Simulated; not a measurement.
Method: DFT PBE, scalar-relativistic, plane waves, PAW. Settings: cutoff 420 eV, Γ-centred meshes spaced at most about 0.3 Å⁻¹, and about 0.25 Å⁻¹ or finer for metals (2π included), Gaussian smearing. Spin is collinear.

All energies are static (0 K, no zero-point motion).

Question: Which of these relaxed structures of MoBrF₃ is the lowest in energy?
1.
(opposed, unequal moments (Mo +1.6, Br -0.5 μB))
```
CELL_PARAMETERS angstrom
4.19801 0.00000 0.00000
0.00000 4.19801 0.00000
0.00000 0.00000 4.19801
ATOMIC_POSITIONS crystal
Mo 0.00000 0.00000 0.00000
Br 0.50000 0.50000 0.50000
F 0.00000 0.00000 0.50000
F 0.00000 0.50000 0.00000
F 0.50000 0.00000 0.00000
```

2.
(parallel moments up to 1.0 μB, with smaller opposite ones on Br)
```
CELL_PARAMETERS angstrom
3.97362 0.00000 0.00000
0.00000 3.97362 0.00000
0.00000 0.00000 6.57988
ATOMIC_POSITIONS crystal
Mo 0.50000 0.50000 0.58422
Br 0.00000 0.00000 0.90452
F 0.50000 0.50000 0.30381
F 0.50000 0.00000 0.54433
F 0.00000 0.50000 0.54433
```

Answer: 2. The other, cell 1, lies 147 meV/atom higher. Forms: cell 2 P4mm; cell 1 cubic perovskite type, Pm-3m. Counting Br or F atoms around Mo (for each partner element, those within 1.25 times its shortest distance or 1.15 times the sum of covalent radii, where it is the nearest in units of that sum or under 1.3; a plus sign parts groups by distance over the sum of covalent radii): cell 2 has Mo 5+4; cell 1 has Mo 6. Both come from invented guesses.

Weakly bound directions are ill-defined at this level, which has no dispersion term (P4mm), and this can change margins and order among such cells. Another magnetic order may lie lower. Cells relaxed within their symmetry can be saddle points. Some types were kept out of the candidates beforehand, so the set may lack a known form.
